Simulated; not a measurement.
An input:

```yaml
crystal:
  lattice:
    - [0.0, 1.9289940684, 1.9289940684]
    - [1.9289940684, 0.0, 1.9289940684]
    - [1.9289940684, 1.9289940684, 0.0]
  atoms:
    - { symbol: Zn, position: [0.0, 0.0, 0.0] }
hamiltonian:
  xc: r2scan0
  pseudopotentials:
    kind: paw
    paw:
      Zn: "pseudopotentials/Zn.paw"
basis:
  ecutwfc: 500
  fft_grid_basis: typed
kpoints:
  mp_grid: { grid: [7, 7, 7], shift: [0, 0, 0] }
magnetization:
  spin_polarized: false
scf:
  occupations: { method: fermi_dirac, width: 0.1 }
output:
  write_density: true
  write_potential: true
  elf: true
  volumetric_format: npy
```

Output

```
Engine: dft, aarch64-unknown-linux-gnu
Pseudopotentials: kind: paw
Pseudopotential: Zn, paw, valence charge 12, recommended cutoff 500 eV (meta_gga) 
Functional definition: r2SCAN0
  parameter a = 0.25
  parameter k0 = 0.174
  parameter k1 = 0.065
  parameter a1 = 4.9479
  exchange = (1 - a)*r2scan_x(k0 = k0, k1 = k1, a1 = a1) + a*exact_x
  correlation = r2scan_c
Crystal: 1 atoms, lattice volume = 14.356 Å³
Basis set: ecut = 500 eV, 339 PW (Γ), exchange–correlation on 80×80×80 points (64 copies of the dense FFT grid, shifted against one another)
Bands: 10, of which v1, the nominal top of the filled ones, is band 6 counted from 1 (5 counted from 0)
Symmetry: 48 space group operations
Space group: Fm-3m (ITA 225), of the structure as read, at distance tolerance 2.4e-5 Å
k-points: 20 of 343
Non-local potential: Zn, projectors of the file, l = 0: 2, l = 1: 2, l = 2: 3, l = 3: 1
PAW form: soft (Blöchl's): semilocal exchange-correlation on the pseudo side does not see the compensation charge
PAW frozen core: Zn, regenerated for the run's functional, and the local potential with it (the file was generated under x = pbe(κ = 0.804, μ = 0.2195149727645171), c = pbe(β = 0.06672455060314922))
PAW one-centre angular grid: Zn, 590 points (default); XC on 261 of its mesh's 2673 points in the sphere
Initial density: superposition of atomic densities (neutral atoms: chi_scale 0, normalization atom), corrected by the library's trained network
Initial wavefunctions: pseudopotential atomic-orbital guess
Functional: x = r2scan, c = r2scan; τ floored in thin density (d = 2e-4 eV/Å³), warm-up for x = 0.75 r2scan + 0.25 exact, c = r2scan; τ floored in thin density (d = 2e-4 eV/Å³)
SCF iter   1: F=—  HF=-3325.708901 eV  |F-HF|=—  |Δ(HF+E_count)|=         —  Δρ=2.55e-2  dr2=4.65e-2  dr2_τ=1.03e-3  ethr=1.77e-3  ⟨swp⟩=9.3  Hψ=1061  notcnv=0
SCF iter   2: F=—  HF=-3325.701058 eV  |F-HF|=—  |Δ(HF+E_count)|=   7.84e-3  Δρ=8.91e-3  dr2=6.97e-3  dr2_τ=2.53e-4  ethr=3.87e-4  ⟨swp⟩=4.0  Hψ=655  notcnv=0  defer=1
iter 3 solved again at ethr=3.68e-6 eV; its pass at ethr=5.81e-5 eV (dr2=4.42e-4 eV) is discarded
SCF iter   3: F=—  HF=-3325.695569 eV  |F-HF|=—  |Δ(HF+E_count)|=   5.49e-3  Δρ=2.80e-3  dr2=4.43e-4  dr2_τ=2.02e-6  ethr=3.68e-6  ⟨swp⟩=2.0  Hψ=883  notcnv=0
SCF iter   4: F=—  HF=-3325.695675 eV  |F-HF|=—  |Δ(HF+E_count)|=   1.06e-4  Δρ=1.39e-4  dr2=2.61e-6  dr2_τ=6.92e-8  ethr=3.68e-6  ⟨swp⟩=2.8  Hψ=341  notcnv=0
SCF iter   5: F=—  HF=-3325.695679 eV  |F-HF|=—  |Δ(HF+E_count)|=   4.41e-6  Δρ=9.34e-5  dr2=1.07e-6  dr2_τ=3.33e-9  ethr=2.17e-8  ⟨swp⟩=4.0  Hψ=547  notcnv=0
SCF iter   6: F=—  HF=-3325.695680 eV  |F-HF|=—  |Δ(HF+E_count)|=   8.52e-7  Δρ=1.49e-4  dr2=1.82e-6  dr2_τ=1.53e-8  ethr=8.92e-9  ⟨swp⟩=4.0  Hψ=526  notcnv=0
SCF iter   7: F=—  HF=-3325.695680 eV  |F-HF|=—  |Δ(HF+E_count)|=   2.66e-7  Δρ=7.61e-5  dr2=4.68e-7  dr2_τ=4.81e-10  ethr=8.92e-9  ⟨swp⟩=2.0  Hψ=322  notcnv=0
SCF iter   8: F=-3325.695680 eV  HF=-3325.695680 eV  |F-HF|=1.34e-8  |Δ(HF+E_count)|=   6.12e-8  Δρ=1.93e-5  dr2=3.23e-8  dr2_τ=7.59e-11  ethr=3.90e-9  ⟨swp⟩=2.4  Hψ=336  notcnv=0
SCF 1 converged in 8 iterations: F = -3325.695680 eV  dr2 = 3.23e-8
Initial density: handed on by an earlier stage of this run
Initial wavefunctions: those handed on with the density
Functional: x = 0.75 r2scan + 0.25 exact, c = r2scan; τ floored in thin density (d = 2e-4 eV/Å³)
Frozen-core exchange: fock
iter 1 solved again at ethr=4.61e-4 eV; its pass at ethr=1.00e-1 eV (dr2=5.53e-2 eV) is discarded
SCF iter   1: F=—  HF=-3324.207695 eV  |F-HF|=—  |Δ(HF+E_count)|=         —  Δρ=2.81e-2  dr2=6.25e-2  dr2_τ=7.14e-5  ethr=4.61e-4  ⟨swp⟩=3.6  Hψ=886  notcnv=0
SCF iter   2: F=—  HF=-3324.190850 eV  |F-HF|=—  |Δ(HF+E_count)|=   1.68e-2  Δρ=2.87e-3  dr2=1.44e-3  dr2_τ=2.04e-4  ethr=4.61e-4  ⟨swp⟩=3.4  Hψ=536  notcnv=0
SCF iter   3: F=—  HF=-3324.188034 eV  |F-HF|=—  |Δ(HF+E_count)|=   2.82e-3  Δρ=3.95e-3  dr2=1.49e-3  dr2_τ=2.57e-6  ethr=7.59e-6  ⟨swp⟩=4.0  Hψ=616  notcnv=0
SCF iter   4: F=—  HF=-3324.187988 eV  |F-HF|=—  |Δ(HF+E_count)|=   4.61e-5  Δρ=7.65e-4  dr2=8.43e-4  dr2_τ=1.11e-7  ethr=7.59e-6  ⟨swp⟩=2.0  Hψ=321  notcnv=0
SCF iter   5: F=—  HF=-3324.193378 eV  |F-HF|=—  |Δ(HF+E_count)|=   5.39e-3  Δρ=2.58e-3  dr2=4.83e-4  dr2_τ=5.00e-7  ethr=2.93e-7  ⟨swp⟩=4.0  Hψ=602  notcnv=0
SCF iter   6: F=—  HF=-3324.193229 eV  |F-HF|=—  |Δ(HF+E_count)|=   1.49e-4  Δρ=2.07e-4  dr2=1.43e-5  dr2_τ=2.88e-8  ethr=2.93e-7  ⟨swp⟩=4.0  Hψ=570  notcnv=0
SCF iter   7: F=-3324.193293 eV  HF=-3324.193297 eV  |F-HF|=4.09e-6  |Δ(HF+E_count)|=   6.74e-5  Δρ=2.74e-4  dr2=5.43e-6  dr2_τ=6.65e-9  ethr=2.36e-8  ⟨swp⟩=4.0  Hψ=488  notcnv=0
SCF 2 stopped early in 7 iterations: F = -3324.193293 eV  dr2 = 5.43e-6
hybrid outer 1: dexx = +5.624e-3 eV, tail = 4.34e-5 eV
Frozen-core exchange: fock
SCF iter   1: F=—  HF=-3324.193099 eV  |F-HF|=—  |Δ(HF+E_count)|=         —  Δρ=4.14e-5  dr2=4.18e-7  dr2_τ=4.87e-9  ethr=1.81e-6  ⟨swp⟩=2.5  Hψ=412  notcnv=0
SCF iter   2: F=—  HF=-3324.193101 eV  |F-HF|=—  |Δ(HF+E_count)|=   1.89e-6  Δρ=7.66e-5  dr2=5.25e-7  dr2_τ=1.69e-9  ethr=1.61e-9  ⟨swp⟩=4.2  Hψ=614  notcnv=0
iter 3 solved again at ethr=1.52e-11 eV; its pass at ethr=1.61e-9 eV (dr2=1.82e-9 eV) is discarded
SCF iter   3: F=-3324.193101 eV  HF=-3324.193101 eV  |F-HF|=8.64e-10  |Δ(HF+E_count)|=   1.45e-7  Δρ=7.27e-6  dr2=7.83e-9  dr2_τ=6.50e-11  ethr=1.52e-11  ⟨swp⟩=3.1  Hψ=889  notcnv=0  defer=6
SCF 3 converged in 3 iterations: F = -3324.193101 eV  dr2 = 7.83e-9
hybrid outer 2: dexx = +1.121e-6 eV, tail = 2.22e-8 eV, Δε = 7.88e-3 eV (about 2.73e-4 eV left of the loop's levels)
hybrid SCF converged: 2 outer / 10 inner (+8 warm-up), last move |dexx| = 1.12e-6 eV, tail = 2.22e-8 eV
Stability not checked: this state was not tested for a lower state beside it, because the functional holds exact exchange (a hybrid, or Hartree-Fock), whose exchange loop this test does not read (fock_operator; see scf.lower_state_search)
Free energy (F): -3324.193101 eV
Frozen-core exchange: fock
Harris-Foulkes:  -3324.193101 eV  (|F-HF|=8.64e-10)
Internal energy: -3324.193042 eV  (E = F + TS)
E sigma→0 (E₀):  -3324.193071 eV
Entropy (-TS):   -0.000059 eV (-0.059 meV/atom)
Fermi energy:    11.742321 eV
--- Per-component energies (eV) ---
  E_band       = 24.609660
  E_kinetic    = 130.515626
  E_local      = -1506.407409  (includes V_loc(G=0)·N_el)
  E_nonlocal   = 617.536841
  E_hartree    = 638.392744
  E_xc         = -96.307966
  E_vxc        = -42.070884  (∫ρ·V_xc dr)
  E_exx        = -46.526837  (= α·E_x^exact, valence–valence)
  E_paw        = -1829.729350  (= ΣΔE_a)
  E_vpaw       = -360.944221  (= ΣTr[D̂ρ^β])
  E_aug_tail   = -0.000067  (compensation charges beyond the density's cutoff)
  E_vtau       = 2.249477  (kinetic-family band-sum trace: ∫τ·v_τ [+ j·A + Jᵃ·Aᵃ] dr)
  E_ewald      = -1232.110571
  E_core_change = 0.443949  (= ΣΔE_core)
  E_smearing   = -0.000059  (= −TS)
  E_closure    = -0.000000  (closes the sum)
  Σ components = -3324.193101   (vs F -3324.193101, Δ=0.00e0)
--- Band table (eV; the first three rows and the last of 20) ---
  k-point 0: bands = ["-1.2260", "1.0249", "1.0249", "1.0249", "1.4477", "1.4477", "32.5032", "33.2303"]
  k-point 1: bands = ["-0.5247", "1.0018", "1.0907", "1.0907", "1.4392", "1.4392", "26.2375", "31.6737"]
  k-point 2: bands = ["0.3818", "1.0999", "1.0999", "1.5678", "1.5678", "2.2416", "18.9884", "30.3896"]
  k-point 19: bands = ["0.6408", "0.8182", "1.0984", "1.4954", "1.8304", "13.1997", "13.8702", "16.2188"]
  guard bands above this table: 2 of the run's 10 bands. The solve was not asked for them (output.publish_guard_bands: true or output.eigenvalues: true publishes all)
```

Launched by

```sh
dft run input.yaml --threads 4 --pin off --max-ram 8192MiB --backend cpu --events-out ev --progress --plain --runs-dir out
```

On 4 threads of Arm Neoverse V1 (shared host) this took about 3.9 s of wall time and 12 s of CPU time, with 0.87 GiB at the peak.
